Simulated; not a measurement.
Method: DFT PBE, scalar-relativistic, plane waves, PAW. All cells share a 420 eV cutoff and Γ-centred k meshes spaced at most about 0.3 Å⁻¹ (2π included). No spin polarisation.

All energies are static (0 K, no zero-point motion).

Two relaxed structures of Sn3SeS2:

A.

```yaml
crystal:
  lattice:
    - [4.18688, 0.00000, 0.00000]
    - [-2.09344, 3.62594, 0.00000]
    - [0.00000, 0.00000, 10.24820]
  atoms:
    - { symbol: Sn, position: [0.66667, 0.33333, 0.82429] }
    - { symbol: Sn, position: [0.00000, 0.00000, 0.50000] }
    - { symbol: Sn, position: [0.33333, 0.66667, 0.17571] }
    - { symbol: Se, position: [0.00000, 0.00000, 0.00000] }
    - { symbol: S, position: [0.33333, 0.66667, 0.66222] }
    - { symbol: S, position: [0.66667, 0.33333, 0.33778] }
```

B.

```yaml
crystal:
  lattice:
    - [-2.09573, 2.09573, 8.87994]
    - [2.09573, -2.09573, 8.87994]
    - [2.09573, 2.09573, -8.87994]
  atoms:
    - { symbol: Sn, position: [0.82958, 0.82958, 0.00000] }
    - { symbol: Sn, position: [0.50000, 0.50000, 0.00000] }
    - { symbol: Sn, position: [0.17042, 0.17042, 0.00000] }
    - { symbol: Se, position: [0.00000, 0.00000, 0.00000] }
    - { symbol: S, position: [0.66726, 0.66726, 0.00000] }
    - { symbol: S, position: [0.33274, 0.33274, 0.00000] }
```

Task: Which arrangement of the elements on these sites is preferred, and by what margin?

Result: A is lower, by 6 meV/atom. The two share one framework of sites and differ in which element sits where. A has Se and S ordered on rock salt sites, space group P-3m1 (No. 164), 25.9 Å³/atom and a gap of 0.42 eV on its mesh; B has Se and S ordered on rock salt sites, space group I4/mmm (No. 139), 26.0 Å³/atom and a gap of 0.15 eV. Counting S or Se atoms around Sn (for each partner element, those within 1.25 times its shortest distance or 1.15 times the sum of covalent radii, where it is the nearest in units of that sum or under 1.3; the shortest distance is added where it is long for a bond; a slash parts the counts of unlike sites), A has Sn 6/6 from 2.9 Å and B has Sn 6. Both come from invented guesses. Shaken at random and relaxed again, A came back.

Kohn–Sham gaps at this level usually fall short of measured ones. Cells without such a test can be saddle points.
